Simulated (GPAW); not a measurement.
# S K ELNES/XANES of CdS (Hawleyite, F-43m) from DFT, part 2 of 3

Aim: the dependence of the S K near-edge features of CdS (Hawleyite, F-43m) on volume.

GPAW 26.7.0; X-ray absorption from dipole matrix elements to empty bands, plane-wave PAW PBE.

So far. Step 2 (Ground state of the crystal): The mesh shows a gap of 1.13 eV, so the hole is first treated in a charged cell, without the excited electron.

## 4. Spectrum with FCH, S atom 2

The holes are 5.8 Å apart. In GPAW the data set carries the hole's charge, so charge=0 means a charged cell and charge=-1 a neutral one. The excited electron is left out and a uniform background balances the charge. After the field has converged, empty bands are computed with the density fixed and the dipole matrix elements are summed.

The absorber has 4 Cd at 2.53 Å (tetrahedral, site symmetry -43m).

xas.py reads:

```python
import numpy as np
from ase import Atoms
from ase.parallel import parprint, paropen
from gpaw import GPAW, PW, FermiDirac, Mixer, MixerDif, setup_paths
from gpaw.test import gen
setup_paths.insert(0, '.')
gen('S', name='fch1s', xcname='PBE', corehole=(1, 0, 1), write_xml=True)
from gpaw.mpi import world
world.barrier()

atoms = Atoms('Cd4S4',
    cell=[[0, -5.833, 0],
     [-5.833, 0, 0],
     [0, 0, -5.833]],
    scaled_positions=[[0, 0, 0],
     [0.5, 0, 0.5],
     [0, 0.5, 0.5],
     [0.5, 0.5, 0],
     [0.25, 0.25, 0.25],
     [0.75, 0.25, 0.75],
     [0.25, 0.75, 0.75],
     [0.75, 0.75, 0.25]],
    pbc=True)
atoms.calc = calc = GPAW(legacy_gpaw=True, mode=PW(430, force_complex_dtype=True), xc='PBE', setups={4: 'fch1s'},
    kpts={'size': (3, 3, 3), 'gamma': True}, occupations=FermiDirac(0.02),
    charge=0, mixer=Mixer(0.1, 5, 50), maxiter=150,
    convergence={'density': 0.0001, 'eigenstates': 1e-6}, txt='scf.txt')
energy = atoms.get_potential_energy() + calc.get_reference_energy()
ef = calc.get_fermi_level()
out = dict(energy=energy, fermi=ef, forces=atoms.get_forces().tolist())
parprint(f'all-electron energy {energy:.4f} eV, Fermi level {ef:.4f} eV')
ev = np.array([[calc.get_eigenvalues(k, s) for k in range(len(calc.get_ibz_k_points()))] for s in range(calc.get_number_of_spins())])
out['homo'], out['lumo'], out['counts'] = ev[ev < ef].max(), ev[ev > ef].min(), sorted(set((ev < ef).sum((0, 2)).tolist()))
out['filled'] = (ev[:, 0] < ef).sum(1).tolist()

from ase.units import Ha
from gpaw.xas import dipole_matrix_elements
nb = int(calc.get_number_of_electrons() / 2) + 121
top, nb = nb, nb + 8 + nb // 12
nscf = calc.fixed_density(kpts={'size': (4, 4, 4), 'gamma': True}, nbands=nb,
    convergence={'bands': top, 'eigenstates': 5e-3}, maxiter=60, txt='nscf.txt')
cell = atoms.cell.array
ops = [cell.T @ U.T @ np.linalg.inv(cell.T) for U in nscf.wfs.kd.symmetry.op_scc]
filled = [36]  # bands filled in the ground state, by spin
E = np.arange(-6, 34, 0.1)
fwhm = np.interp(E, [4, 25], [0.9, 3.5])
Y, X, zero, highest = 0, 0, 1e9, 1e9
for spin in range(nscf.get_number_of_spins()):
    wfs = nscf.wfs
    mine = wfs.bd.get_slice()  # this rank's bands
    A = dipole_matrix_elements(wfs.setups[4])
    eps = np.zeros((wfs.kd.nibzkpts, nb))
    d = np.zeros((3, A.shape[1], wfs.kd.nibzkpts, nb), complex)
    for kpt in wfs.kpt_u:
        if kpt.s == spin and 4 in kpt.P_ani:
            eps[kpt.k, mine] = kpt.eps_n * Ha
            d[:, :, kpt.k, mine] = (kpt.weight * wfs.nspins / 2) ** 0.5 * np.inner(A, kpt.P_ani[4])
    world.sum(eps)
    world.sum(d)
    T = np.einsum('amkn,bmkn->abkn', d, d.conj()).real
    T = sum(np.einsum('ai,ijkn,bj->abkn', R, T, R) for R in ops) / len(ops)
    empty = np.ones_like(eps, bool) & (np.arange(nb) >= filled[spin])
    zero, highest = min(zero, eps[empty].min()), min(highest, eps[:, top - 1].min())
    lines = [(eps, T, empty)] if spin == 0 else lines + [(eps, T, empty)]
for eps, T, empty in lines:
    f = np.einsum('aakn->akn', T).reshape(3, -1)
    x = eps.ravel() - zero
    w = np.interp(x, E, fwhm) / 2.35482
    g = np.exp(-0.5 * ((E[:, None] - x) / w) ** 2) / (w * (2 * np.pi) ** 0.5)
    Y = Y + (f * empty.ravel()) @ g.T
    X = X + (f * ~empty.ravel()) @ g.T
out.update(E=E.round(2).tolist(), xas=Y.tolist(), xes=X.tolist(), zero=zero, valid=highest - zero, nk=len(eps), nb=nb)
for i in range(0, len(E), 10):
    parprint(f'{E[i]:7.2f}', *(f'{v:10.3e}' for v in Y[:, i]))
import json
with paropen('out.json', 'w') as f:
    json.dump(out, f)
```

Command:

```
$ OMP_NUM_THREADS=1 mpirun -n 4 gpaw python xas.py
```

Numbers of over 12 decimals in the logs are rounded to 6 here.

The log of the run:

```text
Input parameters:
  convergence: {density: 0.0001,
                eigenstates: 1e-06}
  kpts: {gamma: True,
         size: (3, 3, 3)}
  maxiter: 150
  mixer: {backend: pulay,
          beta: 0.1,
          method: separate,
          nmaxold: 5,
          weight: 50}
  mode: {ecut: 430.0,
         force_complex_dtype: True,
         name: pw}
  occupations: {fixmagmom: False,
                name: fermi-dirac,
                width: 0.02}
  setups: {4: fch1s}
  xc: PBE

Initialize ...

[... PAW data sets ...]

Reference energy: -649628.807107  # eV

Spin-paired calculation

[... convergence settings ...]
Symmetries present (total): 6
  [... symmetry matrices ...]

27 k-points: 3 x 3 x 3 Monkhorst-Pack grid
6 k-points in the irreducible part of the Brillouin zone
       k-points in crystal coordinates                weights
   0:     0.00000000    0.00000000    0.00000000          1/27
   1:     0.33333333    0.00000000   -0.33333333          6/27
   2:     0.33333333    0.00000000    0.00000000          6/27
   3:     0.33333333    0.33333333   -0.33333333          6/27
   4:     0.33333333    0.33333333    0.00000000          6/27
   5:     0.33333333    0.33333333    0.33333333          2/27

Wave functions: Plane wave expansion
  Cutoff energy: 430.000 eV
  Number of coefficients (min, max): 3959, 4032
  Pulay-stress correction: 0.000000 eV/Ang^3 (de/decut=0.000000)
  Using FFTW library
  Wavefunction extrapolation:
    Improved wavefunction reuse through dual PAW basis

Occupation numbers: Fermi-Dirac:
  width: 0.0200  # eV

Eigensolver
   Davidson(niter=2)

Densities:
  Coarse grid: 28*28*28 grid
  Fine grid: 56*56*56 grid
  Total Charge: 1.000000

Density mixing:
  Method: separate
  Backend: pulay
  Linear mixing parameter: 0.1
  old densities: 5
  Width of damping distribution: 1.1
  Damping of long wavelength oscillations: 50

[... Hamiltonian set-up ...]
Number of atoms: 8
Number of atomic orbitals: 52
Number of bands in calculation: 48
Number of valence electrons: 72
Bands to converge: occupied

... initialized

Initializing position-dependent things.

Density initialized from atomic densities
Creating initial wave functions:
  48 bands from LCAO basis set

                     Cd
            Cd
                S
             Cd
       S
                   Cd
         S
               S

Atomic positions and initial magnetic moments

Positions:
   0 Cd     0.000000    0.000000    0.000000    ( 0.0000,  0.0000,  0.0000)
   1 Cd     0.000000   -2.916500   -2.916500    ( 0.0000,  0.0000,  0.0000)
   2 Cd    -2.916500    0.000000   -2.916500    ( 0.0000,  0.0000,  0.0000)
   3 Cd    -2.916500   -2.916500    0.000000    ( 0.0000,  0.0000,  0.0000)
   4 S     -1.458250   -1.458250   -1.458250    ( 0.0000,  0.0000,  0.0000)
   5 S     -1.458250   -4.374750   -4.374750    ( 0.0000,  0.0000,  0.0000)
   6 S     -4.374750   -1.458250   -4.374750    ( 0.0000,  0.0000,  0.0000)
   7 S     -4.374750   -4.374750   -1.458250    ( 0.0000,  0.0000,  0.0000)

Unit cell:
           periodic     x           y           z      points  spacing
  1. axis:    yes    0.000000   -5.833000    0.000000    28     0.2083
  2. axis:    yes   -5.833000    0.000000    0.000000    28     0.2083
  3. axis:    yes    0.000000    0.000000   -5.833000    28     0.2083

  Lengths:   5.833000   5.833000   5.833000
  Angles:   90.000000  90.000000  90.000000

Effective grid spacing dv^(1/3) = 0.2083

iter:   1   -46.121375
iter:   2   -44.295568   -1.54  -1.11
iter:   3   -41.501163   -0.93  -1.18
iter:   4   -41.500876   -2.37  -1.49
iter:   5   -41.666669   -2.34  -1.48
iter:   6   -42.009365   -1.25  -1.44
iter:   7   -41.688320   -2.60  -1.80
iter:   8   -41.455875   -2.21  -1.96
iter:   9   -41.434206   -2.84  -2.37
iter:  10   -41.430639c  -2.79  -2.57
iter:  11   -41.427549c  -3.90  -2.86
iter:  12   -41.427571c  -4.73  -3.14
iter:  13   -41.427594c  -5.06  -3.21
iter:  14   -41.427558c  -5.94  -3.49
iter:  15   -41.427547c  -5.63  -3.65
iter:  16   -41.427544c  -6.56c -4.04c

Converged after 16 iterations.

Dipole moment: (0.289100, 0.289100, 0.289100) |e|*Ang

Energy contributions relative to reference atoms: (reference = -649628.807107)

Kinetic:        +58.808367
Potential:      -68.634410
External:        +0.000000
XC:             -32.021477
Entropy (-ST):   -0.000000
Local:           +0.419976
SIC:             +0.000000
--------------------------
Free energy:    -41.427544
Extrapolated:   -41.427544

Showing only first 2 kpts
 Kpt  Band  Eigenvalues  Occupancy
  0    34      3.34407    2.00000
  0    35      3.34407    2.00000
  0    36      4.48593    0.00000
  0    37      7.26762    0.00000

  1    34      2.50976    2.00000
  1    35      3.12112    2.00000
  1    36      6.55470    0.00000
[...]
Fermi level: 3.79865

Gap: 1.142 eV
Transition (v -> c):
  (s=0, k=0, n=35, [0.00, 0.00, 0.00]) -> (s=0, k=0, n=36, [0.00, 0.00, 0.00])
No difference between direct/indirect transitions

Forces in eV/Ang:
  0 Cd    0.65620    0.65620    0.65620
  1 Cd    0.65620   -0.65620   -0.65620
  2 Cd   -0.65620    0.65620   -0.65620
  3 Cd   -0.65620   -0.65620    0.65620
  4 S     0.00001    0.00001    0.00001
  5 S    -0.00001   -0.00001   -0.00001
  6 S    -0.00001   -0.00001   -0.00001
  7 S    -0.00001   -0.00001   -0.00001
Scalar-relativistic atomic PBE calculation for S (Sulfur, Z=16)
Core hole in 1s state (1s occupation: 1.0)
450 radial gridpoints.
|------------------------------------------------|
|------------------------------------------------|
[... the atom generator's iteration count ...]

Energy contributions:
-------------------------
Kinetic:     +308.185547
XC:           -20.950884
Potential:   -594.586668
-------------------------
Total:       -307.352006

state      eigenvalue         ekin         rmax
-----------------------------------------------
1s^1.0 :   -94.934283   126.064227        0.062
2s^2.0 :    -9.388817    20.721762        0.372
2p^6.0 :    -7.534702    20.423216        0.303
3s^2.0 :    -1.143740     3.483173        1.293
3p^4.0 :    -0.718992     2.793039        1.390
-----------------------------------------------
(units: Bohr and Hartree)

Generating PAW setup
Kinetic energy of the core from tauc = 290.824512
Cutoffs:
rc(s)=1.840
rc(p)=1.850
rc(d)=1.700
rc(vbar)=1.720
rc(comp)=1.430
rc(nct)=1.850

Kinetic energy of the core states: 290.047046
Charge: 1.0
Core electrons: 9.0
Valence electrons: 6.0
Pseudo-core charge: 0.024184
Shape function alpha=4.890
Pseudo-electron charge 6.375793
state    eigenvalue         norm
--------------------------------
3s(2) :    -1.143740     1.241181
*s    :    -0.143740
3p(4) :    -0.718992     0.967312
*p    :     0.281008
*d    :     0.000000
--------------------------------

Diagonalizing with gridspacing h=0.050

state   all-electron     PAW
-------------------------------
3s:      -1.143740    -1.144551
3p:      -0.718992    -0.719674
*d:                   -0.150764
*f:                   -0.016520
-------------------------------
all-electron energy -649670.2347 eV, Fermi level 3.7987 eV
[...]
31.00  2.473e-06  2.473e-06  2.473e-06
  32.00  2.440e-06  2.440e-06  2.440e-06
  33.00  2.363e-06  2.363e-06  2.363e-06
```

Elapsed: 54 s, on 4 MPI ranks of Arm Neoverse V1, shared host; peak memory 0.3 GiB; 3.6 min of CPU time.

The S K spectrum, S atom 2, full core hole (charged cell) (energy from the lowest empty level; intensity scaled to a mean of 1 over the first 20 eV):

```csv
E (eV),intensity
-2.0,0.00
-1.0,0.00
0.0,0.00
1.0,0.20
2.0,0.79
3.0,1.95
4.0,1.76
5.0,1.28
6.0,1.54
7.0,1.45
8.0,1.22
9.0,0.64
10.0,0.49
11.0,0.43
12.0,0.70
13.0,1.11
14.0,1.39
15.0,1.35
16.0,1.06
17.0,0.78
18.0,0.66
19.0,0.67
20.0,0.76
21.0,0.83
22.0,0.87
23.0,0.99
24.0,1.17
25.0,1.29
26.0,1.29
27.0,1.23
28.0,1.12
29.0,1.05
30.0,1.06
31.0,1.08
32.0,1.07
```

Main maxima below 24 eV (height): 3.4 eV (2.30), 6.1 eV (1.55), 7.4 eV (1.55) and 14.4 eV (1.41). A K edge sees empty p states on the absorber.

The hole costs E(hole) − E(ground) = 2477.78 eV, and the lowest empty level of the hole cell on the spectrum's mesh lies at 4.49 eV, which puts the zero at 2482.26 eV. One term is added: -16.94 eV, since the hole is spin-paired here and a spin-polarised one costs that much less in the free atom (computed apart). The photon energy is then 2465.32 eV. The functional and the charged cell's background leave an error of a few eV in such absolute values.

## 5. Reference energy of the supercell

The cell changes for the next run, so it gets a reference energy of its own.

The cell differs from the one that the last finished run ended in (a 5.833 → 5.714 Å, b 5.833 → 5.714 Å, c 5.833 → 5.714 Å).

scf.py reads:

```python
import numpy as np
from ase import Atoms
from ase.parallel import parprint, paropen
from gpaw import GPAW, PW, FermiDirac, Mixer, MixerDif, setup_paths
from gpaw.test import gen
setup_paths.insert(0, '.')
gen('S', name='nch1s', xcname='PBE', corehole=(1, 0, 0), write_xml=True)
from gpaw.mpi import world
world.barrier()

atoms = Atoms('Cd4S4',
    cell=[[0, -5.71392577, 0],
     [-5.71392577, 0, 0],
     [0, 0, -5.71392577]],
    scaled_positions=[[0, 0, 0],
     [0.5, 0, 0.5],
     [0, 0.5, 0.5],
     [0.5, 0.5, 0],
     [0.25, 0.25, 0.25],
     [0.75, 0.25, 0.75],
     [0.25, 0.75, 0.75],
     [0.75, 0.75, 0.25]],
    pbc=True)
atoms.calc = calc = GPAW(legacy_gpaw=True, mode=PW(430, force_complex_dtype=True), xc='PBE', setups={4: 'nch1s'},
    kpts={'size': (3, 3, 3), 'gamma': True}, occupations=FermiDirac(0.02),
    charge=0, mixer=Mixer(0.1, 5, 50), maxiter=150,
    convergence={'density': 0.0001, 'eigenstates': 1e-6}, txt='scf.txt')
energy = atoms.get_potential_energy() + calc.get_reference_energy()
ef = calc.get_fermi_level()
out = dict(energy=energy, fermi=ef, forces=atoms.get_forces().tolist())
parprint(f'all-electron energy {energy:.4f} eV, Fermi level {ef:.4f} eV')
ev = np.array([[calc.get_eigenvalues(k, s) for k in range(len(calc.get_ibz_k_points()))] for s in range(calc.get_number_of_spins())])
out['homo'], out['lumo'], out['counts'] = ev[ev < ef].max(), ev[ev > ef].min(), sorted(set((ev < ef).sum((0, 2)).tolist()))
out['filled'] = (ev[:, 0] < ef).sum(1).tolist()
import json
with paropen('out.json', 'w') as f:
    json.dump(out, f)
```

Command:

```
$ OMP_NUM_THREADS=1 mpirun -n 4 gpaw python scf.py
```

The log of the run:

```text
Input parameters:
  convergence: {density: 0.0001,
                eigenstates: 1e-06}
  kpts: {gamma: True,
         size: (3, 3, 3)}
  maxiter: 150
  mixer: {backend: pulay,
          beta: 0.1,
          method: separate,
          nmaxold: 5,
          weight: 50}
  mode: {ecut: 430.0,
         force_complex_dtype: True,
         name: pw}
  occupations: {fixmagmom: False,
                name: fermi-dirac,
[...]
3s(2) :    -0.634076     1.192540
*s    :     0.365924
3p(4) :    -0.257545     0.999977
*p    :     0.742455
*d    :     0.000000
--------------------------------

Diagonalizing with gridspacing h=0.050

state   all-electron     PAW
-------------------------------
3s:      -0.634076    -0.634693
3p:      -0.257545    -0.257957
*d:                    0.042231
*f:                    0.074234
-------------------------------
all-electron energy -652147.6457 eV, Fermi level 4.7937 eV
[key lines of the parts left out:]
Converged after 12 iterations.
Dipole moment: (0.000061, 0.000061, 0.000061) |e|*Ang
Free energy:    -24.692444
Fermi level: 4.79371
```

The job ended after 8.9 s (4 MPI ranks; peak memory 0.2 GiB).

Reference energy: -652147.646 eV with the cores included.

## 6. Spectrum with FCH, S atom 2

Shorter bonds are expected to push antibonding states and scattering resonances up, and longer ones down; the cell is scaled to test that.

Changed against the first core-hole run: volume scale from 1 to 0.94.

xas.py, as its differences from that of step 4:

```diff
@@ -11,5 +11,5 @@
 atoms = Atoms('Cd4S4',
-    cell=[[0, -5.833, 0],
-     [-5.833, 0, 0],
-     [0, 0, -5.833]],
+    cell=[[0, -5.71392577, 0],
+     [-5.71392577, 0, 0],
+     [0, 0, -5.71392577]],
     scaled_positions=[[0, 0, 0],
@@ -37,3 +37,3 @@
 from gpaw.xas import dipole_matrix_elements
-nb = int(calc.get_number_of_electrons() / 2) + 121
+nb = int(calc.get_number_of_electrons() / 2) + 114
 top, nb = nb, nb + 8 + nb // 12
```

Command:

```
$ OMP_NUM_THREADS=1 mpirun -n 4 gpaw python xas.py
```

The log of the run:

```text
Input parameters:
  convergence: {density: 0.0001,
                eigenstates: 1e-06}
  kpts: {gamma: True,
         size: (3, 3, 3)}
  maxiter: 150
  mixer: {backend: pulay,
          beta: 0.1,
          method: separate,
          nmaxold: 5,
          weight: 50}
  mode: {ecut: 430.0,
         force_complex_dtype: True,
         name: pw}
  occupations: {fixmagmom: False,
                name: fermi-dirac,
[...]
*p    :     0.281008
*d    :     0.000000
--------------------------------

Diagonalizing with gridspacing h=0.050

state   all-electron     PAW
-------------------------------
3s:      -1.143740    -1.144551
3p:      -0.718992    -0.719674
*d:                   -0.150764
*f:                   -0.016520
-------------------------------
all-electron energy -649670.4142 eV, Fermi level 4.5176 eV
[...]
32.00  2.482e-06  2.482e-06  2.482e-06
  33.00  2.416e-06  2.416e-06  2.416e-06
[key lines of the parts left out:]
Converged after 17 iterations.
Dipole moment: (0.280100, 0.280100, 0.280100) |e|*Ang
Free energy:    -41.607095
Fermi level: 4.51764
```

It took 50 s on 4 MPI ranks; peak memory 0.29 GiB.

```csv
E (eV),first run,this run
-2.0,0.00,0.00
-1.0,0.00,0.00
0.0,0.00,0.00
1.0,0.20,0.19
2.0,0.79,0.71
3.0,1.95,1.82
4.0,1.76,1.99
5.0,1.28,1.27
6.0,1.54,1.57
7.0,1.45,1.45
8.0,1.22,1.21
9.0,0.64,0.63
10.0,0.49,0.53
11.0,0.43,0.46
12.0,0.70,0.67
13.0,1.11,1.03
14.0,1.39,1.31
15.0,1.35,1.35
16.0,1.06,1.16
17.0,0.78,0.86
18.0,0.66,0.68
19.0,0.67,0.64
20.0,0.76,0.70
21.0,0.83,0.78
22.0,0.87,0.81
23.0,0.99,0.86
24.0,1.17,1.02
25.0,1.29,1.20
26.0,1.29,1.30
27.0,1.23,1.30
28.0,1.12,1.22
29.0,1.05,1.11
30.0,1.06,1.04
31.0,1.08,1.05
32.0,1.07,1.07
```

The scaled spectrum changes by 7 % r.m.s. The highest intensity below 16 eV goes from 3.4 eV (2.30) to 3.6 eV (2.16).

The photon energy of the zero moves by +0.25 eV.

## 7. Supercell without a hole, the energy reference

The cell changes for the next run, so it gets a reference energy of its own.

The cell differs from the one that the last finished run ended in (a 5.714 → 5.774 Å, b 5.714 → 5.774 Å, c 5.714 → 5.774 Å).

scf.py, as its differences from that of step 5:

```diff
@@ -11,5 +11,5 @@
 atoms = Atoms('Cd4S4',
-    cell=[[0, -5.71392577, 0],
-     [-5.71392577, 0, 0],
-     [0, 0, -5.71392577]],
+    cell=[[0, -5.77407678, 0],
+     [-5.77407678, 0, 0],
+     [0, 0, -5.77407678]],
     scaled_positions=[[0, 0, 0],
```

Command:

```
$ OMP_NUM_THREADS=1 mpirun -n 4 gpaw python scf.py
```

The log of the run:

```text
Input parameters:
  convergence: {density: 0.0001,
                eigenstates: 1e-06}
  kpts: {gamma: True,
         size: (3, 3, 3)}
  maxiter: 150
  mixer: {backend: pulay,
          beta: 0.1,
          method: separate,
          nmaxold: 5,
          weight: 50}
  mode: {ecut: 430.0,
         force_complex_dtype: True,
         name: pw}
  occupations: {fixmagmom: False,
                name: fermi-dirac,
[...]
3s(2) :    -0.634076     1.192540
*s    :     0.365924
3p(4) :    -0.257545     0.999977
*p    :     0.742455
*d    :     0.000000
--------------------------------

Diagonalizing with gridspacing h=0.050

state   all-electron     PAW
-------------------------------
3s:      -0.634076    -0.634693
3p:      -0.257545    -0.257957
*d:                    0.042231
*f:                    0.074234
-------------------------------
all-electron energy -652147.8751 eV, Fermi level 4.4052 eV
[key lines of the parts left out:]
Converged after 12 iterations.
Dipole moment: (0.000002, 0.000002, 0.000002) |e|*Ang
Free energy:    -24.921880
Fermi level: 4.40520
```

It took 9.2 s on 4 MPI ranks; peak memory 0.2 GiB.

Reference energy: -652147.875 eV with the cores included.

(Part 2 of 3 ends here.)

[Banner, clock and machine lines of the logs are left out without a mark of their own.]

[Logs are printed without paths, hosts, clocks, repeated set-up lines and the standing remarks that a program may print on its own settings, such as how far it seeks lower states.]

[Hosts, paths, dates, database ids (printed as entryN), source tags and the programs' standing remarks are cut or masked in the printed files.]

[Lists of maxima count a maximum above −3 eV only where it reaches 4 % of the highest in the window and stands out from its surroundings by 2 % of it (1.5 % where it reaches 55 %); shoulders and weaker maxima are passed over, and of the rest the first, up to two pre-edge ones and the few strongest are named.]
